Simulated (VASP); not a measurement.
# GaP: G0W0 on PBE, by tags set and frequency points

GaP, R-3m (no. 166), 4 atoms in the cell. PBE, GW; PAW potentials Ga_d_GW, P_GW (PBE set).

| Tags set | Frequency points | Quasiparticle gap on the mesh (eV) | Gap of the starting point on the mesh (eV) | Quasiparticle gap at the zone centre (eV) | Starting gap at the zone centre (eV) | Correction of the gap between the band edges on the mesh (eV) | Time (s) |
|---|---|---|---|---|---|---|---|
| NOMEGA = 48, OMEGAMAX left out | 48 | 1.22 | 0.78 | 1.72 | 1.05 | 0.44 | 112 |
| NOMEGA = 48, OMEGAMAX = 30 | 48 | 1.26 | 0.78 | 1.76 | 1.05 | 0.48 | 109 |
| NOMEGA = 96, OMEGAMAX left out | 96 | 1.21 | 0.78 | 1.71 | 1.05 | 0.43 | 115 |
| NOMEGA = 96, OMEGAMAX = 30 | 96 | 1.21 | 0.78 | 1.71 | 1.05 | 0.43 | 108 |
| NOMEGA = 96, OMEGAMAX = 20 | 96 | 1.20 | 0.78 | 1.70 | 1.05 | 0.42 | 108 |
| NOMEGA = 96, OMEGAMAX = 60 | 96 | 1.25 | 0.78 | 1.76 | 1.05 | 0.48 | 107 |
| NOMEGA = 200, OMEGAMAX left out | 200 | 1.20 | 0.78 | 1.70 | 1.05 | 0.42 | 112 |
| NOMEGA = 200, OMEGAMAX = 30 | 200 | 1.19 | 0.78 | 1.69 | 1.05 | 0.42 | 116 |

Limits: the gaps are those between levels on the mesh, so a band edge that lies off it isn't seen.

## Input of the first row

INCAR.step1:
```
PREC = Accurate
ENCUT = 500
ISMEAR = 0
SIGMA = 0.05
LASPH = T
LREAL = F
GGA = PE
ALGO = Normal
EDIFF = 1E-8
NELM = 150
LWAVE = T
LCHARG = F
```

INCAR.step2, as INCAR.step1 but for:
```
- ALGO = Normal
- NELM = 150
+ ALGO = Exact
+ NELM = 1
+ ISTART = 1
+ NBANDS = 208
+ LOPTICS = T
```

INCAR.step3:
```
PREC = Accurate
ENCUT = 500
ISMEAR = 0
SIGMA = 0.05
LASPH = T
LREAL = F
GGA = PE
ALGO = EVGW0
NBANDS = 208
NBANDSGW = 22
ENCUTGW = 100
NOMEGA = 48
PRECFOCK = Fast
ISTART = 1
LWAVE = F
LCHARG = F
NELMGW = 1
```

KPOINTS:
```
k-points
0
Gamma
  2 2 2
```

POSCAR:
```
GaP
1.0
    1.9430151755      1.1218003346      6.4308101003
   -1.9430151755      1.1218003346      6.4308101003
    0.0000000000     -2.2436006692      6.4308101003
Ga P
2 2
Direct
    0.5646280000      0.5646280000      0.5646280000
    0.4353720000      0.4353720000      0.4353720000
    0.9426110000      0.9426110000      0.9426110000
    0.0573890000      0.0573890000      0.0573890000
```

Commands (each step's output is kept before the next begins):
```
cat potpaw_PBE.64/Ga_d_GW/POTCAR potpaw_PBE.64/P_GW/POTCAR > POTCAR
cp INCAR.step1 INCAR
mpirun -np 4 vasp_std > vasp.out
cp INCAR.step2 INCAR
mpirun -np 4 vasp_std > vasp.out
cp INCAR.step3 INCAR
mpirun -np 4 vasp_std > vasp.out
```

Changes of the last row against the first:
```
(step 3)
- NOMEGA = 48
+ NOMEGA = 200
+ OMEGAMAX = 30
```

VASP 6.6.1 took 112 s on 4 cores (Intel Xeon Platinum 8259CL @ 2.50GHz (Skylake/Cascade Lake)), a shared host.
